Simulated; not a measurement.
# H-SiSi-F chair bilayer (AB) in a perpendicular field, part 2 of 3

Aim: how the H-SiSi-F chair bilayer (AB) screens a field along its normal, and what the field does to its bands. A positive field points along +c.

Plane-wave DFT, LDA, built-in PAW.

So far. Step 2 (Relaxing the slab): The lattice constant a goes from 3.663 to 3.868 Å.

### 3. Single point, field 0

A sawtooth potential applies the field, turning back in the middle of the vacuum. With the dipole correction the typed value is the field outside the slab. The induced dipole is small, so the SCF threshold is tight.

The cell differs from the one that the last finished run ended in (c 44.160 → 26.976 Å).

input.yaml

```yaml
crystal:
  lattice:
    - [3.8682687768, 0.0, 0.0]
    - [-1.9341343884, 3.3500190294, 0.0]
    - [0.0, 0.0, 26.9763250558]
  atoms:
    - { symbol: F, position: [0.6666666667, 0.3333333333, 0.3336258731] }
    - { symbol: Si, position: [0.6666666667, 0.3333333333, 0.392944517] }
    - { symbol: Si, position: [0.3333333333, 0.6666666667, 0.4189078017] }
    - { symbol: H, position: [0.3333333333, 0.6666666667, 0.4746019684] }
    - { symbol: F, position: [0.0, 0.0, 0.5254154653] }
    - { symbol: Si, position: [0.0, 0.0, 0.5849001237] }
    - { symbol: Si, position: [0.6666666667, 0.3333333333, 0.610601975] }
    - { symbol: H, position: [0.6666666667, 0.3333333333, 0.6663741269] }
kpoints:
  mp_grid: { grid: [18, 18, 1] }
  band_path:
    path: [[0, 0, 0], [0.5, 0, 0], [0.33333333, 0.33333333, 0], [0, 0, 0]]
    npoints: 16
hamiltonian:
  xc: lda
scf:
  occupations: { method: fermi_dirac, width: 0.02585 }
  convergence: { dr2_threshold: 1.0e-10 }
efield:
  axis: 3
  dipole_correction: true
  ramp_position: 0.97
  ramp_width: 0.06
  amplitude: 0
output:
  dos: { projected: true, e_range: [-6, 5] }
  bader: true
  write_potential: true
  write_density: true
  volumetric_format: npy
  elf: true
```

Started as:

```console
$ dft run input.yaml --threads 2 --pin off --max-ram 3072MiB --backend cpu --events-out ev --progress --plain --runs-dir out
```

Numbers of over 12 decimals in the logs are rounded to 6 here.

Log:

```text
[...]
Crystal: 8 atoms, lattice volume = 349.580 Å³
Basis set: ecut = 420 eV, 6883 PW (Γ)
Bands: 24, of which v1, the nominal top of the filled ones, is band 16 counted from 1 (15 counted from 0)
Symmetry: 6 space group operations
[...]
k-points: 37 of 324 (time reversal used)
[...]
SCF iter   1: F=—  HF=-4054.100675 eV  |F-HF|=—  |Δ(HF+E_count)|=         —  Δρ=5.76e-3  dr2=1.53e-1  ethr=1.77e-3  p=0.140 e·Å  D=7.26e-2 V/Å  ΔV_dip=-1.96 eV  dr2_dipole=3.02e-2  V_vac-E_F(+/−)=3.86/5.82 eV  ⟨swp⟩=9.5  Hψ=6225  notcnv=0  defer=6
efield: sawtooth ramp at fractional position 0.9700 (set: `efield.ramp_position`, or a place that a band, a saddle search or an elastic batch's reference lends), width 0.0600; the density the first Hamiltonian is built on has a dipole p = 0.140 e·Å; the dipole correction subtracts the counter field D = 7.26e-2 V/Å, which shifts the + side's vacuum level by -1.96 eV against the − side's; the planar-averaged density in the ramp window peaks in size at 5.2e-6 e/Å³
[...]
SCF iter   2: F=—  HF=-4054.087803 eV  |F-HF|=—  |Δ(HF+E_count)|=   1.29e-2  Δρ=3.38e-3  dr2=5.99e-1  ethr=4.79e-4  p=0.311 e·Å  D=1.61e-1 V/Å  ΔV_dip=-4.34 eV  dr2_dipole=2.06e-1  V_vac-E_F(+/−)=2.78/7.13 eV  ⟨swp⟩=3.4  Hψ=2010  notcnv=1  defer=109  recentre
[...]
SCF iter  14: F=-4054.040818 eV  HF=-4054.040818 eV  |F-HF|=2.00e-11  |Δ(HF+E_count)|=  8.64e-12  Δρ=4.01e-8  dr2=8.63e-12  ethr=1.00e-12  p=0.256 e·Å  D=1.32e-1 V/Å  ΔV_dip=-3.57 eV  dr2_dipole=3.65e-14  V_vac-E_F(+/−)=3.28/6.85 eV  ⟨swp⟩=12.8  Hψ=3556  notcnv=0
SCF 1 converged in 14 iterations: F = -4054.040818 eV  dr2 = 8.63e-12
[...]
NSCF: frozen V_eff on 49 k-points
efield: sawtooth ramp at fractional position 0.9700 (kept from the solve that this one continues, or follows in the run), width 0.0600; the density the first Hamiltonian is built on has a dipole p = 0.256 e·Å; the dipole correction subtracts the counter field D = 1.32e-1 V/Å, which shifts the + side's vacuum level by -3.57 eV against the − side's; the planar-averaged density in the ramp window peaks in size at 1.4e-6 e/Å³
[...]
SCF converged after 14 iterations
Free energy (F): -4054.040818 eV
[...]
Internal energy: -4054.040239 eV  (E = F + TS)
E sigma→0 (E₀):  -4054.040529 eV
Entropy (-TS):   -0.000580 eV (-0.072 meV/atom)
Fermi energy:    -1.774376 eV
Dipole field:    D = 0.132364 V/Å  (p = 0.255715 e·Å, saw-weighted, corrected)
Work function:   Φ+ = 3.2833 eV   Φ− = 6.8540 eV
Levels:          The Fermi level and band energies are counted from a zero that moves with the ramp; work functions are not
[...]
--- Band table (eV; the first three rows and the last of 37) ---
  k-point 0: bands = [... 12 lower, -3.4645, -3.4645, -1.8848, -1.7823, -1.7823, -0.2359, 0.3643, 0.3698, ... 4 higher]
  k-point 1: bands = [... 12 lower, -3.7792, -3.5307, -2.0977, -1.8484, -1.6828, -0.0377, 0.2892, 0.5043, ... 4 higher]
  k-point 2: bands = [... 12 lower, -4.4179, -3.7028, -2.7344, -2.0200, -1.3813, 0.1111, 0.3109, 0.8391, ... 4 higher]
  k-point 36: bands = [... 12 lower, -6.4627, -6.1186, -4.7613, -4.4223, 0.0885, 1.1283, 1.6590, 2.0254, ... 4 higher]
--- Bader charges: 8 sites ---
  site symbol  charge [e]  shift [e]
     0      F     -0.8504     0.0026
     1     Si      0.8701     0.0017
     2     Si      0.5768     0.0088
     3      H     -0.5646     0.0046
     4      F     -0.8743     0.0026
     5     Si      0.8561     0.0021
     6     Si      0.5724     0.0092
     7      H     -0.5860     0.0046
  estimated error of the sums over rays = 6.0e-4 e
```

Run time: 1.8 min. Hardware: 2 threads of Arm Neoverse V2, shared host; peak memory 0.68 GiB.

The column dr2 measures how far the density is from self-consistency, as an energy; F and HF (Harris–Foulkes) agree once it is small.

This step gave:

| Item | Value |
| --- | --- |
| energy at zero smearing | -4054.0405 eV |
| work function, upper face | 3.283 eV |
| work function, lower face | 6.854 eV |
| dipole along the normal | 0.2557 e·Å |
| step between the vacuum levels | -3.571 eV |

Running mean over a fixed 2.7 Å (it still follows the layers) of the planar mean; the ramp of the sawtooth is left out. Table of electron's electrostatic potential energy less the Fermi level by z:

z (Å), electron's electrostatic potential energy less the Fermi level (eV) and a bar from the least value:
```
      3.5       6.85 ##############################
      4.0       6.85 ##############################
      4.5       6.85 ##############################
      5.0       6.85 ##############################
      5.5       6.85 ##############################
      6.0       6.85 ##############################
      6.5       6.84 ##############################
      7.0       6.78 ##############################
      7.5       6.17 #############################
      8.0       5.05 ##########################
      8.5       4.03 ########################
      9.0       2.16 ####################
      9.5      -0.90 #############
     10.0      -3.93 #######
     10.5      -5.36 ####
     11.0      -5.51 ####
     11.5      -4.86 #####
     12.0      -2.74 ##########
     12.5      -0.02 ###############
     13.0       1.48 ###################
     13.5       1.71 ###################
     14.0       0.78 #################
     14.5      -1.53 ############
     15.0      -4.72 #####
     15.5      -6.72 #
     16.0      -7.21 
     16.5      -6.90 #
     17.0      -5.35 ####
     17.5      -2.47 ##########
     18.0       0.35 ################
     18.5       2.04 ####################
     19.0       2.63 #####################
     19.5       3.07 ######################
     20.0       3.24 ######################
     20.5       3.27 ######################
     21.0       3.28 ######################
     21.5       3.28 ######################
     22.0       3.28 ######################
     22.5       3.28 ######################
     23.0       3.28 ######################
     23.5       3.28 ######################
```

The density of states has structure finer than the step of the table below, so its rows give means over 0.2 eV, whole bins alone (the curve runs from -6 to 1.99 eV). Peaks (eV: height): -5.67: 13.9, -5.61: 10.3, -5.23: 10.2, -4.95: 5.75, -4.51: 13.2, -3.93: 9.86, -2.83: 21.5.

The density of states by energy, zero at the Fermi level; means over each step:

```
energy (eV)  density of states (states/eV a cell)
       -5.8                                  1.66
       -5.6                                  7.54
       -5.4                                  5.81
       -5.2                                  7.83
       -5.0                                  2.53
       -4.8                                  1.92
       -4.6                                  5.13
       -4.4                                  4.25
       -4.2                                  2.59
       -4.0                                  3.89
       -3.8                                  1.17
       -3.6                                  1.06
       -3.4                                  1.09
       -3.2                                  1.24
       -3.0                                  1.85
       -2.8                                  7.41
       -2.6                                  2.98
       -2.4                                  1.94
       -2.2                                  1.63
       -2.0                                  1.53
       -1.8                                  1.44
       -1.6                                  1.13
       -1.4                                  1.55
       -1.2                                  1.21
       -1.0                                 0.889
       -0.8                                 0.710
       -0.6                                 0.605
       -0.4                                 0.534
       -0.2                                 0.443
        0.0                                 0.244
        0.2                                 0.649
        0.4                                  1.39
        0.6                                  1.83
        0.8                                  1.15
        1.0                                  1.06
        1.2                                 0.931
        1.4                                  1.85
        1.6                                  2.35
        1.8                                  3.42
```

Projected DOS per atom over height of the atomic layer and energy from the Fermi level. Layers: F Si Si H F Si Si H from below.

Ten even steps from '_' (0.00 states/eV) to '@' (4.89 states/eV), each cell a mean:
```
__________::..__
__________::____
________________
__________..____
__________..____
________________
________________
________________
____..__________
__....__________
____..__________
____..__________
____..__________
....::..____..__
____________..__
____________..__
____..______..__
________....--..
..______________
%%..____________
@@....__________
____________....
```
Columns: height of the atomic layer (Å) from 9 to 18.0 (not evenly spaced); rows upwards: energy from the Fermi level (eV) from -5.96 to 1.96.

Electronic bands along the path, in eV, zero at the Fermi level:

```csv
point,band 13,band 14,band 15,band 16,band 17,band 18,band 19,band 20
Γ,-1.69,-1.69,-0.11,-0.01,-0.01,1.54,2.14,2.14
halfway,-3.97,-2.49,-2.46,-0.81,0.50,1.82,2.19,3.11
M,-4.54,-3.00,-2.83,-1.31,0.15,1.35,1.85,3.12
halfway,-4.52,-3.95,-2.81,-2.25,1.48,1.95,3.20,3.47
K,-4.69,-4.34,-2.99,-2.65,1.86,2.90,3.43,3.80
halfway,-4.10,-3.19,-2.56,-1.50,1.26,2.32,2.91,3.12
Γ,-1.69,-1.69,-0.11,-0.01,-0.01,1.54,2.14,2.14
```

ELF in the ca plane at fractional y = 0.333, with atoms of F and Si and H within 0.2 Å of it. It is the smooth field of the valence electrons, not physical close to the nuclei.

Ten even steps from '0' (0.00 × 1e-1) to '9' (9.99 × 1e-1), each cell a mean:
```
00000000000245422588852100000015888645788641
00000000001478763257752000000025775468999985
00000000002687676123431000000024533389999997
00000000002686676133331000000024433389999997
00000000001578764246652000000025764369999986
00000000000256532588852100000015888656788752
00000000000011101578752210011014787532222100
00000000000000001466543320022112566310000000
00000000000000001466533320023212565310000000
00000000000011001578752210011114787521121000
```
Columns run along c (16.0 Å, from fractional 0.15 to 0.74 of the cell), rows up along a (3.9 Å). Atoms in or near the plane, at fractional coordinates: F at (0.33, 0.67), Si at (0.39, 0.67), Si at (0.61, 0.67), H at (0.67, 0.67).

Electrostatic potential energy in the ca plane at fractional y = 0.333, with atoms of F and Si and H within 0.2 Å of it. With pseudopotentials it is smooth inside the atoms' cores, unlike the true potential.

Values in eV, 6 rows by 16 columns, each cell a mean:
```
  4   4   4   4   4   4   3  -3 -13 -10   1   3   2  -2 -15  -8
  4   4   4   4   4   4  -7 -39 -40 -32   0   3   2  -4 -44 -28
  4   4   4   4   4   4  -3 -29 -35 -27   0   3   2  -3 -39 -23
  4   4   4   4   4   4   4   2  -6  -5   1   3   2  -1  -8  -3
  4   4   4   4   4   4   4   3   0  -4   0   3   2  -3  -4   0
  4   4   4   4   4   4   4   3   0  -3   0   3   2  -3  -4   0
```
Columns run along c (16.0 Å, from fractional 0.07 to 0.66 of the cell; values clipped at the 3rd and 97th percentile), rows up along a (3.9 Å). Atoms in or near the plane, at fractional coordinates: F at (0.33, 0.67), Si at (0.39, 0.67), Si at (0.61, 0.67).

Valence density in the ca plane at fractional y = 0.333, with atoms of F and Si and H within 0.2 Å of it. It is the smooth field of the valence electrons, not physical close to the nuclei.

Ten steps, logarithmic in the rise over the least value, from '0' (0.00 × 1e0 e/Å³) to '9' (9.23 × 1e0 e/Å³), each cell a mean:
```
00000000000012222233321000000012333221110000
00000000000146653333321000000012333333321000
00000000000369974212321000000012321244542000
00000000000379974212321000000012321245542000
00000000000247753333321000000012333333321000
00000000000023322233321000000012333322110000
00000000000000111223221100001112232211000000
00000000000000001122221110111112222110000000
00000000000000000122221110111112222110000000
00000000000000001223221100011112232210000000
```
Columns run along c (16.0 Å, from fractional 0.15 to 0.74 of the cell), rows up along a (3.9 Å). Atoms in or near the plane, at fractional coordinates: F at (0.33, 0.67), Si at (0.39, 0.67), Si at (0.61, 0.67), H at (0.67, 0.67).

The work function of the upper face is 3.28 eV.

### 4. Atoms held, field 0.1 V/Å

Changes to input.yaml since step 3:

```diff
@@ -29,6 +29,4 @@
   ramp_width: 0.06
-  amplitude: 0
+  amplitude: 0.1
 output:
-  dos: { projected: true, e_range: [-6, 5] }
-  bader: true
   write_potential: true
@@ -36,2 +34 @@
   volumetric_format: npy
-  elf: true
```

Log:

```text
[...]
Crystal: 8 atoms, lattice volume = 349.580 Å³
Basis set: ecut = 420 eV, 6883 PW (Γ)
Bands: 24, of which v1, the nominal top of the filled ones, is band 16 counted from 1 (15 counted from 0)
Symmetry: 6 space group operations
[...]
k-points: 37 of 324 (time reversal used)
[...]
k-point 0: bands = [... 12 lower, -3.4028, -3.4028, -1.8242, -1.8240, -1.8240, -0.2815, 0.4321, 0.4321, ... 4 higher]
  k-point 1: bands = [... 12 lower, -3.7174, -3.4690, -2.1393, -1.8902, -1.6223, -0.0817, 0.3667, 0.5667, ... 4 higher]
  k-point 2: bands = [... 12 lower, -4.3561, -3.6411, -2.7765, -2.0620, -1.3201, 0.1529, 0.3018, 0.9413, ... 4 higher]
  k-point 36: bands = [... 12 lower, -6.4073, -6.0449, -4.8109, -4.4616, 0.1613, 1.2100, 1.6504, 2.0751, ... 4 higher]
[key lines of the parts left out:]
SCF converged after 13 iterations
Free energy (F): -4054.069127 eV
Fermi energy:    -1.799334 eV
Dipole field:    D = 0.160720 V/Å  (p = 0.310496 e·Å, saw-weighted, corrected)
```

Elapsed: 46 s, on 2 threads; peak memory 0.65 GiB; 68 s of CPU time.

The dipole is 0.310 e·Å, 0.0548 e·Å from its value without field.

### 5. Atoms held, field -0.1 V/Å

Changes to input.yaml since step 4:

```diff
@@ -29,3 +29,3 @@
   ramp_width: 0.06
-  amplitude: 0.1
+  amplitude: -0.1
 output:
```

Log:

```text
[...]
Crystal: 8 atoms, lattice volume = 349.580 Å³
Basis set: ecut = 420 eV, 6883 PW (Γ)
Bands: 24, of which v1, the nominal top of the filled ones, is band 16 counted from 1 (15 counted from 0)
Symmetry: 6 space group operations
[...]
k-points: 37 of 324 (time reversal used)
[...]
k-point 0: bands = [... 12 lower, -3.5068, -3.5068, -1.9277, -1.7621, -1.7621, -0.2106, 0.2063, 0.3267, ... 4 higher]
  k-point 1: bands = [... 12 lower, -3.8216, -3.5731, -2.0775, -1.8280, -1.7259, -0.0153, 0.2085, 0.3885, ... 4 higher]
  k-point 2: bands = [... 12 lower, -4.4604, -3.7451, -2.7133, -1.9994, -1.4258, 0.0539, 0.3263, 0.6758, ... 4 higher]
  k-point 36: bands = [... 12 lower, -6.5004, -6.1741, -4.7322, -4.3997, 0.0332, 1.0639, 1.6497, 1.9926, ... 4 higher]
[key lines of the parts left out:]
SCF converged after 13 iterations
Free energy (F): -4054.018111 eV
Fermi energy:    -1.774251 eV
Dipole field:    D = 0.102451 V/Å  (p = 0.197926 e·Å, saw-weighted, corrected)
```

Run time: 43 s. Hardware: 2 threads; peak memory 0.65 GiB; 71 s of CPU time.

The dipole is 0.198 e·Å, -0.0578 e·Å from its value without field.

### 6. Atoms held, field 0.5 V/Å

Changes to input.yaml since step 5:

```diff
@@ -29,3 +29,3 @@
   ramp_width: 0.06
-  amplitude: -0.1
+  amplitude: 0.5
 output:
```

Log:

```text
[...]
Crystal: 8 atoms, lattice volume = 349.580 Å³
Basis set: ecut = 420 eV, 6883 PW (Γ)
Bands: 24, of which v1, the nominal top of the filled ones, is band 16 counted from 1 (15 counted from 0)
Symmetry: 6 space group operations
[...]
k-points: 37 of 324 (time reversal used)
[...]
k-point 0: bands = [... 12 lower, -3.0790, -3.0790, -2.0810, -2.0810, -1.5145, -0.5500, 0.7574, 0.7574, ... 4 higher]
  k-point 1: bands = [... 12 lower, -3.3938, -3.1454, -2.3960, -2.1474, -1.3147, -0.3477, 0.7087, 0.8921, ... 4 higher]
  k-point 2: bands = [... 12 lower, -4.0329, -3.3180, -3.0344, -2.3199, -1.0134, -0.0466, 0.5891, 1.2671, ... 4 higher]
  k-point 36: bands = [... 12 lower, -6.1125, -5.6752, -5.0947, -4.6861, 0.5174, 1.4728, 1.5990, 2.3988, ... 4 higher]
[key lines of the parts left out:]
SCF converged after 14 iterations
Free energy (F): -4054.235666 eV
Fermi energy:    -1.786118 eV
Dipole field:    D = 0.267657 V/Å  (p = 0.517087 e·Å, saw-weighted, corrected)
```

It took 36 s on 2 threads; peak memory 0.66 GiB.

The dipole is 0.517 e·Å, 0.261 e·Å from its value without field, and the gap 0.567 eV.

### 7. Atoms held, field -0.3 V/Å

Changes to input.yaml since step 6:

```diff
@@ -29,4 +29,6 @@
   ramp_width: 0.06
-  amplitude: 0.5
+  amplitude: -0.3
 output:
+  dos: { projected: true, e_range: [-6, 5] }
+  bader: true
   write_potential: true
@@ -34 +36,2 @@
   volumetric_format: npy
+  elf: true
```

Log:

```text
[...]
Crystal: 8 atoms, lattice volume = 349.580 Å³
Basis set: ecut = 420 eV, 6883 PW (Γ)
Bands: 24, of which v1, the nominal top of the filled ones, is band 16 counted from 1 (15 counted from 0)
Symmetry: 6 space group operations
[...]
k-points: 37 of 324 (time reversal used)
[...]
--- Bader charges: 8 sites ---
  site symbol  charge [e]  shift [e]
     0      F     -0.8430     0.0026
     1     Si      0.8879     0.0008
     2     Si      0.5718     0.0080
     3      H     -0.5678     0.0045
     4      F     -0.8736     0.0026
     5     Si      0.8632     0.0013
     6     Si      0.5601     0.0083
     7      H     -0.5986     0.0045
  estimated error of the sums over rays = 5.7e-4 e
[key lines of the parts left out:]
SCF converged after 14 iterations
Free energy (F): -4053.990469 eV
Fermi energy:    -1.800462 eV
Dipole field:    D = 0.040369 V/Å  (p = 0.077989 e·Å, saw-weighted, corrected)
```

It took 98 s on 2 threads; peak memory 0.66 GiB.

The dipole is 0.0780 e·Å, -0.178 e·Å from its value without field.

(Part 2 of 3 ends here.)

[Logs are printed without paths, hosts, clocks, repeated set-up lines and the standing remarks that a program may print on its own settings, such as how far it seeks lower states.]

[Hosts, paths, dates, database ids (printed as entryN), source tags and the programs' standing remarks are cut or masked in the printed files.]

[Maps of the electrostatic potential energy from the program leave out the sawtooth potential of an applied field or a dipole correction, so their vacuum need not be flat; planar profiles and work functions include it.]

[The density of states shown here was stored with 400 of the rows of the run's finer table, so its peaks can read low, often by over a quarter, or be missed, and its means over a window can be off by a tenth or more.]
